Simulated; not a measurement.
Computed with DFT PBE, scalar-relativistic, plane waves, PAW, and for the lanthanide a 4f-in-core norm-conserving potential. All cells share a 690 eV cutoff and Γ-centred k meshes spaced at most about 0.3 Å⁻¹ (about 0.25 or finer for metals, 2π included). No spin polarisation.

All energies are static (0 K, no zero-point motion).

Two relaxed structures of TmSn4Br:

A.

Space group P6mm (No. 183). a = 6.047 Å, b = 6.047 Å, c = 9.454 Å, α = 90.00°, β = 90.00°, γ = 120.00°
| atom | site | symmetry | x | y | z |
| --- | --- | --- | --- | --- | --- |
| Tm | 1a | 6mm | 0.0000 | 0.0000 | 0.2872 |
| Sn | 3c | 2mm | 0.5000 | 0.0000 | 0.1562 |
| Sn | 1a | 6mm | 0.0000 | 0.0000 | 0.9497 |
| Br | 1a | 6mm | 0.0000 | 0.0000 | 0.5599 |

B.

Space group P6/mmm (No. 191). a = 5.737 Å, b = 5.737 Å, c = 6.023 Å, α = 90.00°, β = 90.00°, γ = 120.00°
```csv
atom,site,symmetry,x,y,z
Tm,1a,6/mmm,0.0000,0.0000,0.0000
Sn,2c,-6m2,0.3333,0.6667,0.0000
Sn,2d,-6m2,0.3333,0.6667,0.5000
Br,1b,6/mmm,0.0000,0.0000,0.5000
```

Problem. Which form is favoured at zero pressure, and by what margin per atom?

Solution. B is lower, by 98 meV/atom. A has space group P6mm (No. 183), 49.9 Å³/atom and no gap on its mesh; B has space group P6/mmm (No. 191), 28.6 Å³/atom and no gap. Counting Sn or Tm atoms around Br (for each partner element, those within 1.25 times its shortest distance or 1.15 times the sum of covalent radii, where it is the nearest in units of that sum or under 1.3; a plus sign parts groups by distance over the sum of covalent radii), A has Br 1 and B has Br 2+6. Both come from invented guesses. The lowest form computed isn't among them: it has space group P6/mmm (No. 191), 26.7 Å³/atom and lies 84 meV/atom below the best shown.

Weakly bound directions are ill-defined at this level, which has no dispersion term (P6mm), and this can change margins and order among such cells. Cells relaxed within their symmetry can be saddle points. Some types were kept out of the candidates beforehand, so the set may lack a known form.

The lanthanide is trivalent by construction, without f bands, f moments or other valences.
